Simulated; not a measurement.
# Structure relaxation of B₄C

Theory: DFT PBE, scalar-relativistic, plane waves, PAW. Cutoff 420 eV, Γ-centred k mesh, Gaussian smearing, no spin polarisation in the final step.

This is the end of a relaxation of cell and atoms.

```
CELL_PARAMETERS angstrom
-1.43052 1.43052 4.01981
1.43052 -1.43052 4.01981
1.43052 1.43052 -4.01981
ATOMIC_POSITIONS crystal
B 0.75000 0.25000 0.50000
B 0.25000 0.75000 0.50000
B 0.38896 0.38896 0.00000
B 0.61104 0.61104 0.00000
C 0.00000 0.00000 0.00000
```

Formation energies are uncorrected and refer to the elements' standard structures at the same level.

(1) What space group does it have?

(2) What is its formation energy per atom?

(3) Is it a metal?

Results:

(1) I4/mmm (No. 139). Conventional cell: a = 2.861 Å, c = 8.040 Å. B on Wyckoff site d (2 atoms of the primitive cell) is coordinated by 4 B at 1.82 Å and 4 B at 2.02 Å; B on Wyckoff site e (2 atoms of the primitive cell) has 5 B at 1.79–1.82 Å and 4 C at 2.21 Å; C has 8 B at 2.21 Å and 8 B at 2.47 Å.

(2) 1.47 eV/atom.

(3) Yes, bands cross the Fermi level on the 18×18×18 mesh.

The final run used a 18×18×18 mesh on its 5-atom cell and 0.10 eV smearing. For metals, differences of a few meV/atom aren't resolved. The cell came from a trial start, so B₄C may not exist in this structure.

Cost: 3 runs of about 2.5 core-minutes in all, on Intel Xeon Processor @ 2.50GHz (Skylake/Cascade Lake) (shared hosts).